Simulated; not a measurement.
InGa3N4 as one 8-atom ordering (Pmm2) on the zincblende lattice at its r2SCAN geometry, run in a plane-wave code at 3 levels of theory. The cell comes from a prototype generator: it can be a known phase or a hypothetical one. No magnetic order is allowed.

The PBE+SOC input:
```yaml
crystal:
  lattice:
    - [3.2561126545, 0.0, 0.0]
    - [0.0, 6.5533595209, 0.0]
    - [0.0, 0.0, 4.6222761011]
  atoms:
    - { symbol: Ga, position: [0.0, 0.7598914617, -0.0003058199] }
    - { symbol: "N", position: [0.5, 0.7684737381, 0.2356124127] }
    - { symbol: Ga, position: [0.5, 0.0, 0.4971146068] }
    - { symbol: "N", position: [0.0, 0.0, 0.7396602105] }
    - { symbol: Ga, position: [0.0, 0.2401085383, -0.0003058199] }
    - { symbol: "N", position: [0.5, 0.2315262619, 0.2356124127] }
    - { symbol: In, position: [0.5, 0.5, 0.4985804322] }
    - { symbol: "N", position: [0.0, 0.5, 0.794031565] }
kpoints:
  mp_grid: { grid: [8, 4, 6] }
  band_path:
    path:
      - [0.0, 0.0, 0.0]
      - [0.5, 0.0, 0.0]
      - [0.5, 0.5, 0.0]
      - [0.0, 0.5, 0.0]
      - [0.0, 0.0, 0.5]
      - [0.5, 0.0, 0.5]
      - [0.5, 0.5, 0.5]
      - [0.0, 0.5, 0.5]
    npoints: 1
hamiltonian:
  xc: pbe
scf:
  occupations: { method: fermi_dirac, width: 0.02 }
  n_extra_bands: 12
magnetization:
  noncollinear: true
  spin_orbit: true
output:
  forces: true
  stress: true
  eigenvalues: true
```

Main results, then, where recorded, the levels near the gap in eV from the Fermi energy (columns number the bands from 0), one row a point of the path (Γ, X, S, Y, Z, U, R, T):
```
Crystal: 8 atoms, lattice volume = 98.632 Å³
Symmetry: 4 space group operations + 4 with time reversal
Magnetic group: BNS 25.58 (UNI 156)
```
```
Basis set: ecut = 420 eV, 1969 PW (Γ)
k-points: 60 of 192 (time reversal used)
SCF converged after 10 iterations
Free energy (F): -18487.173620 eV
Fermi energy:    10.315290 eV
--- Forces (eV/Å), atoms counted from 1 ---
  atom   1  Ga      0.00000      0.00743    -0.01108
  atom   2  N       0.00000    -0.04263      0.00994
  atom   3  Ga      0.00000      0.00000      0.06360
  atom   4  N       0.00000      0.00000    -0.01217
  atom   5  Ga      0.00000    -0.00743    -0.01108
  atom   6  N       0.00000      0.04263      0.00994
  atom   7  In      0.00000      0.00000    -0.02837
  atom   8  N       0.00000      0.00000    -0.02078
--- Stress (GPa, compression-positive) ---
        5.450164       0.000000       0.000000
        0.000000       5.457684       0.000000
        0.000000       0.000000       5.451730
  P = ⅓ Tr σ = 5.4532 GPa (54.532 kbar)
```
```tsv
band_62	band_63	band_64	band_65	band_66	band_67	band_68	band_69	band_70	band_71	band_72	band_73	band_74	band_75	band_76	band_77
-1.756	-1.756	-1.354	-1.354	-0.653	-0.653	-0.541	-0.541	-0.458	-0.458	0.444	0.444	2.675	2.675	5.022	5.022
-3.201	-3.201	-2.976	-2.976	-2.869	-2.869	-1.819	-1.819	-1.305	-1.305	2.558	2.558	2.730	2.730	4.986	4.986
-3.134	-3.134	-3.032	-3.032	-2.934	-2.934	-2.757	-2.757	-2.344	-2.344	3.602	3.602	4.019	4.019	4.427	4.427
-2.453	-2.453	-1.666	-1.666	-1.432	-1.432	-0.933	-0.933	-0.497	-0.497	2.542	2.542	2.818	2.818	3.963	3.963
-1.801	-1.801	-1.724	-1.724	-1.478	-1.478	-1.424	-1.424	-0.959	-0.959	2.997	2.997	3.528	3.528	3.570	3.570
-3.968	-3.968	-1.763	-1.763	-1.499	-1.499	-1.464	-1.464	-1.238	-1.238	3.362	3.362	3.670	3.670	5.386	5.386
-3.045	-3.045	-2.287	-2.287	-2.239	-2.239	-2.204	-2.204	-2.115	-2.115	4.921	4.921	5.131	5.131	5.540	5.540
-1.935	-1.935	-1.917	-1.917	-1.687	-1.687	-1.513	-1.513	-1.020	-1.020	3.463	3.463	3.881	3.881	4.283	4.283
```

PBE+SOC gives a direct gap of 0.90 eV at Γ.

r2SCAN. Against the first input these blocks differ (the band path and keys that only write files left aside):
```yaml
hamiltonian:
  xc: r2scan
scf:
  occupations: { method: fixed }
  n_extra_bands: 6
```
(magnetization left out)

```
Basis set: ecut = 500 eV, 2493 PW (Γ)
k-points: 60 of 192 (time reversal used)
SCF converged after 8 iterations
Free energy (F): -18525.641306 eV
Fermi energy:    9.601292 eV
--- Forces (eV/Å), atoms counted from 1 ---
  atom   1  Ga      0.00000    -0.00074    -0.00061
  atom   2  N       0.00000    -0.00058      0.00053
  atom   3  Ga      0.00000      0.00000      0.00148
  atom   4  N       0.00000      0.00000    -0.00125
  atom   5  Ga      0.00000      0.00074    -0.00061
  atom   6  N       0.00000      0.00058      0.00053
  atom   7  In      0.00000      0.00000    -0.00060
  atom   8  N       0.00000      0.00000      0.00051
--- Stress (GPa, compression-positive) ---
       -0.011269       0.000000       0.000000
        0.000000      -0.008976       0.000000
        0.000000       0.000000      -0.009427
  P = ⅓ Tr σ = -0.0099 GPa (-0.099 kbar)
```
```tsv
band_31	band_32	band_33	band_34	band_35	band_36	band_37	band_38
-1.335	-0.921	-0.194	-0.082	0.000	1.257	3.530	6.012
-2.820	-2.557	-2.489	-1.401	-0.861	3.418	3.583	5.971
-2.744	-2.640	-2.512	-2.351	-1.918	4.493	4.908	5.351
-2.052	-1.229	-0.992	-0.490	-0.040	3.377	3.709	4.869
-1.380	-1.302	-1.037	-0.990	-0.517	3.883	4.482	4.487
-3.609	-1.343	-1.065	-1.033	-0.798	4.311	4.632	6.342
-2.620	-1.848	-1.826	-1.798	-1.703	5.902	6.117	6.571
-1.521	-1.502	-1.255	-1.057	-0.579	4.366	4.828	5.274
```

r2SCAN gives a direct gap of 1.26 eV at Γ. The mean stress is close to zero (-0.01 GPa).

HSE06. Against the first input these blocks differ (the band path and keys that only write files left aside):
```yaml
kpoints:
  mp_grid: { grid: [4, 2, 4] }
hamiltonian:
  xc: hse06
scf:
  occupations: { method: fixed }
  n_extra_bands: 6
```
(magnetization left out)

```
Basis set: ecut = 420 eV, 1969 PW (Γ)
k-points: 18 of 32 (time reversal used)
Exchange kernel: α = 0.2500, screened, ω = 0.2079 Å⁻¹, Wigner–Seitz truncation, v(0) = 1015.8904 eV·Å³, q-mesh 4×2×4
hybrid outer 1: dexx = +3.712e-2 eV, tail = 1.12e-4 eV
hybrid outer 2: dexx = +2.522e-6 eV, tail = 5.30e-8 eV, Δε = 3.10e-3 eV, ΔF = 4.81e-3 eV/Å
hybrid SCF converged: 2 outer / 13 inner (+4 warm-up)
Free energy (F): -18490.220360 eV
Fermi energy:    9.063659 eV
--- Forces (eV/Å), atoms counted from 1 ---
  atom   1  Ga      0.00000      0.00071      0.00127
  atom   2  N       0.00000    -0.10897      0.06041
  atom   3  Ga      0.00000      0.00000    -0.00215
  atom   4  N       0.00000      0.00000    -0.00250
  atom   5  Ga      0.00000    -0.00071      0.00127
  atom   6  N       0.00000      0.10897      0.06041
  atom   7  In      0.00000      0.00000      0.02674
  atom   8  N       0.00000      0.00000    -0.14545
--- Stress (GPa, compression-positive) ---
       -0.243177       0.000000       0.000000
        0.000000      -0.360578       0.000000
        0.000000       0.000000      -0.917969
  P = ⅓ Tr σ = -0.5072 GPa (-5.072 kbar)
```
```tsv
band_31	band_32	band_33	band_34	band_35	band_36	band_37	band_38
-1.386	-0.965	-0.174	-0.077	0.000	2.055	4.213	6.956
-2.941	-2.665	-2.611	-1.449	-0.901	4.071	4.245	6.932
-2.856	-2.760	-2.601	-2.460	-2.016	5.205	5.685	6.105
-2.152	-1.264	-1.026	-0.501	-0.045	4.211	4.540	5.616
-1.457	-1.351	-1.062	-1.013	-0.560	4.731	5.299	5.338
-3.763	-1.387	-1.097	-1.067	-0.837	5.161	5.510	7.128
-2.758	-1.915	-1.896	-1.867	-1.780	6.848	6.976	7.487
-1.580	-1.564	-1.290	-1.078	-0.627	5.277	5.678	6.174
```

HSE06 gives a direct gap of 2.05 eV at Γ. With the atoms held, the mean pressure is -0.5 GPa (compression positive). The stress of a hybrid is loosely converged here.

The hybrids run on coarser meshes, which limits their stresses and small splittings of levels.

Totals of different functionals, or with and without spin-orbit coupling, can't be compared.

Only the levels marked +SOC include spin-orbit coupling.

The meshes of the hybrids are coarse, so their gaps aren't converged to the digits shown.

Run times: 6 timed runs behind this (inputs of 8 atoms) needed 16 s to 1.7 min of wall time each (median 54 s), on 2 threads of AMD EPYC 7R13 (Zen 3), plus one NVIDIA H100 GPU for 2 of the runs. For example: PBE band structure, 16 s on 2 threads; r2SCAN single point, 20 s on 2 threads; PBE relaxation, 68 s on 2 threads; HSE06 single point, 74 s on one NVIDIA H100 GPU, with 2 threads; r2SCAN relaxation, 1.7 min on 2 threads. Launch command of the longest: `dft run input.yaml --threads 2 --pin off --max-ram 20275MiB --backend cpu --events-out ev --progress --plain --runs-dir out`. The times give a sense of scale, and aren't a controlled comparison. The hosts were shared with other jobs. The program was a development build.
